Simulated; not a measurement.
Computed with DFT PBE, scalar-relativistic, plane waves, PAW. All cells share a 420 eV cutoff and Γ-centred k meshes spaced at most about 0.3 Å⁻¹ (about 0.25 or finer for metals, 2π included). No spin polarisation.

All energies are static (0 K, no zero-point motion).

Question: Which of these relaxed structures of GaSi is the lowest in energy?
A.

Space group P4/mmm (No. 123). a = 2.864 Å, b = 2.864 Å, c = 4.108 Å, α = 90.00°, β = 90.00°, γ = 90.00°
| atom | site | symmetry | x | y | z |
| --- | --- | --- | --- | --- | --- |
| Ga | 1a | 4/mmm | 0.0000 | 0.0000 | 0.0000 |
| Si | 1d | 4/mmm | 0.5000 | 0.5000 | 0.5000 |

B.

Space group P-1 (No. 2). a = 2.637 Å, b = 5.351 Å, c = 5.391 Å, α = 70.93°, β = 76.26°, γ = 89.91°
| atom | site | symmetry | x | y | z |
| --- | --- | --- | --- | --- | --- |
| Ga | 2i | 1 | 0.6429 | 0.2082 | 0.2052 |
| Si | 2i | 1 | 0.6038 | 0.6940 | 0.2925 |

C.

Space group Pnma (No. 62). a = 5.312 Å, b = 3.539 Å, c = 7.616 Å, α = 90.00°, β = 90.00°, γ = 90.00°
| atom | site | symmetry | x | y | z |
| --- | --- | --- | --- | --- | --- |
| Ga | 4c | .m. | 0.9853 | 0.2500 | 0.8290 |
| Si | 4c | .m. | 0.1284 | 0.2500 | 0.4346 |

Answer: C. The next of these, B, lies 13 meV/atom higher. Forms: C MnP type, Pnma; B P-1; A CuAu (L1_0) type, P4/mmm. Counting Si atoms around Ga (those within 1.25 times the shortest such distance or 1.15 times the sum of covalent radii; a plus sign parts nearer from farther groups; the shortest distance is added where it exceeds 1.18 times the sum of covalent radii): C has Ga 5+1; B has Ga 5; A has Ga 8 from 2.9 Å. C holds Si–Si chains (shortest 2.45 Å); B holds Si–Si pairs (shortest 2.45 Å) (bonds between like non-metal atoms; other contacts aren't counted). Origin: A and C, invented; B, invented, then shaken at random and relaxed again. Even the lowest of the cells shown lies +0.23 eV/atom against the elements.

The k mesh leaves some 4 meV/atom of noise in the energy of each metallic cell. Cells relaxed within their symmetry can be saddle points. Some types were kept out of the candidates beforehand, so the set may lack a known form.
